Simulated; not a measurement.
Stability of a relaxed cell of TiSb

Atoms and cell were relaxed at zero pressure (10.0 % in volume from the start). The relaxed cell:

```xyz
4
Lattice="2.0149 3.4900 0.0000 -2.0149 3.4900 0.0000 0.0000 0.0000 6.3015" Properties=species:S:1:pos:R:3 pbc="T T T"
Ti    0.0000    0.0000    0.0000
Ti    0.0000    0.0000    3.1507
Sb    0.0000    2.3266    1.5754
Sb    0.0000    4.6533    4.7261
```

Space group P6_3/mmc (No. 194); conventional cell a = 4.030 Å, b = 4.030 Å, c = 6.301 Å, α = 90.00°, β = 90.00°, γ = 120.00°.

Computed with plane-wave PAW DFT: PBE, 420 eV cutoff, 8×8×4 Γ-centred mesh, cold occupations of width 0.041 eV. Spin: none; no U, no spin-orbit coupling.

Where does it lie against the elements?

-0.464 eV an atom at 0 K against the elements' lowest computed crystals and the free molecules of gases, with no empirical correction.

Is it stable against splitting into other phases?

Among the phases that we computed and relaxed alike, the lowest mixture with other formulas is 43 % TiSb2 + 57 % Ti$_{5}$Sb$_{3}$ (shares of atoms). The cell lies 15 meV an atom below it, too near to call.

The start was: a known structure type with other elements put in, at an estimated volume. An invented cell need not be a known compound.

Caveats: differences under 20 meV an atom lie within the error of meshes and cutoff; no moments were allowed, so a magnetic state may lie lower; the relaxation keeps the start's symmetry, so a distorted cell may lie lower.

Cost: the run behind this (4 atoms in its input) took 33 s on 2 threads (processor not recorded). The command was `dft run input.yaml --threads 2 --pin off --max-ram 2560MiB --backend cpu --events-out ev --progress --plain --runs-dir out`. The program was a development build.
